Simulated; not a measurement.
## Relaxing titanium (bcc)

Method: DFT, LDA (PW92), plane waves (420 eV) with PAW, scalar-relativistic. (PAW data from PBE, frozen cores regenerated.)

k-point mesh 13×13×13, Fermi-Dirac smearing 0.1 eV, no spin polarisation. Cell and atoms relax.

Starting structure:

```yaml
crystal:
  lattice:
    - [-1.6404466475, 1.6404466475, 1.6404466475]
    - [1.6404466475, -1.6404466475, 1.6404466475]
    - [1.6404466475, 1.6404466475, -1.6404466475]
  atoms:
    - { symbol: Ti, position: [0.0, 0.0, 0.0] }
hamiltonian:
  xc: lda
  pseudopotentials:
    kind: paw
    paw:
      Ti: "pseudopotentials/Ti.paw"
basis:
  ecutwfc: 420
  fft_grid_basis: typed
kpoints:
  mp_grid: { grid: [13, 13, 13], shift: [0, 0, 0] }
magnetization:
  spin_polarized: false
scf:
  occupations: { method: fermi_dirac, width: 0.1 }
relax:
  max_steps: 60
  f_tol: 0.01
  cell: {}
```

**Question.** What cell does the relaxation end in?

**Answer.** Im-3m with a = 3.169 Å; 15.91 Å³ per atom against 17.66 at the start (-9.9 %).

**Question.** How much energy does the relaxation gain?

**Answer.** 61.0 meV per atom.

Path of the relaxation (the plane waves are chosen anew near the end, which can shift the energy a little):

```csv
step,E − E(final) (meV/atom),V (Å³/atom),P (GPa),max force (eV/Å)
0,61.04,17.658,-10.37,0.000
1,12.20,15.200,5.83,0.000
2,0.01,16.001,-0.65,0.000
3,-0.19,15.917,-0.03,0.000
4,0.00,15.917,-0.06,0.000
5,0.00,15.909,0.00,0.000
6,0.00,15.909,0.00,0.000
```

The run behind this took 2.3 s of wall time on 2 threads of Arm Neoverse V2. The host was shared, and the program was a development build.
